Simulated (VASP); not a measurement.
Crystal: TlS.

```
CELL_PARAMETERS angstrom
0.00000 2.92866 2.92866
2.92866 0.00000 2.92866
2.92866 2.92866 0.00000
ATOMIC_POSITIONS crystal
Tl 0.00000 0.00000 0.00000
S 0.50000 0.50000 0.50000
```

The cell was built by a generator and needn't be a form met in nature.

| Quantity | Value |
| --- | --- |
| Program | VASP 6.6.1 |
| Task | relaxation of cell and atoms |
| Functional | PBEsol |
| Dispersion | D3 |
| Potentials or basis | VASP PAW PBE potentials, release 64 (Tl_d, S) |
| Cutoff | 600 eV |
| k mesh | 8 × 8 × 8 |
| Occupations | fermi-dirac, width 0.05 eV |
| Spin | no spin polarisation |

At the start: pressure -4.2 GPa; volume 25.12 Å³/atom.

How do energy, volume and symmetry change on relaxing?

Over 3 steps the energy falls by 31.2 meV/atom and the volume is 22.97 Å³/atom (-8.6 %); space group Fm-3m (No. 225, to 0.05 Å).

The path:
```csv
step,energy change (eV),largest force (eV/Å),pressure (GPa),volume (Å³)
1,0.0000,0.0000,-4.23,50.24
2,-0.0619,0.0000,0.51,45.57
3,-0.0624,0.0000,0.02,45.94
```

Final structure:
```
Tl S
1.0
     0.00000    2.84266    2.84266
     2.84266    0.00000    2.84266
     2.84266    2.84266    0.00000
Tl S
1 1
Cartesian
  0.0000 0.0000 0.0000
  2.8427 2.8427 2.8427
```

Caveat: the PAW data sets were made with another functional, which shifts forces and pressure a little; pairwise dispersion overbinds metals, which lowers pressure and volume.

The PBEsol+D3 cell relaxation behind this (2 atoms in its input) needed 64 s (wall time) on one MPI rank of Intel Xeon Platinum 8488C (Sapphire Rapids). Command: `mpirun -np 1 vasp_std > vasp.out`. The host was shared with other jobs, which can slow a run.
